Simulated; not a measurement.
Formation energy of WC-type LaS

Level of theory: DFT, r²SCAN, scalar-relativistic, no spin polarisation; plane waves to 500 eV with PAW datasets, 10×10×10 k-mesh, Gaussian smearing of 0.05 eV. The datasets are the program's generated set soft_2.

The start was a prototype's sites filled with these elements. The Crystallography Open Database lists the compound in space group Fm-3m (rock salt), so this is a trial structure.

Symmetry: P-6m2, No. 187, hexagonal system. Conventional cell: a = 3.979 Å, b = 3.979 Å, c = 3.792 Å, α = 90.00°, β = 90.00°, γ = 120.00°. La (site symmetry -6m2) has 6 S at 2.98 Å as nearest neighbours. S (site symmetry -6m2) is surrounded by 6 La at 2.98 Å. (Neighbours are counted to 15 % beyond the shortest distance.)

The elements were computed in their standard states with the same datasets, cutoff and functional. Total energies depend on the potentials used, so only differences within one code and one set of settings carry meaning.

Energy of the relaxed cell (2 atoms, smearing extrapolated to zero): -7174.880 eV. Elements, in eV/atom: La -6264.678, S -905.816.

What is the formation energy?

[-7174.880 − (1 × -6264.678 + 1 × -905.816)] / 2 = -2.19 eV/atom, or -212 kJ per mole of atoms.

The value is for 0 K, without zero-point energy. Uncorrected semilocal values for oxides, chalcogenides and halides often miss by tenths of an eV an atom. A negative value shows stability against the elements alone, not against other compounds or structures.

The calculation's cell holds 17 valence electrons, an odd number. Without magnetic order each band takes two, so one stays part-filled and the crystal must be a metal. (Only strong correlation, outside this picture, could make a Mott insulator of it.) A formal count (La³⁺, S²⁻) leaves 1 electron a formula unit beyond the anions' closed shells. It goes into the bands above the anion p states, which fits the metal found.

No spin–orbit coupling, a notable omission for heavy elements. Spin polarisation wasn't tried.

The r2SCAN single point behind this (2 atoms in its input) took 35 s (wall time) on 2 threads of Arm Neoverse V2, with a peak memory of 0.52 GiB. The command was `dft run input.yaml --threads 2 --pin off --max-ram 2662MiB --backend cpu --events-out ev --progress --plain --runs-dir out`. The host was shared, so the time is rough. The program was a development build.
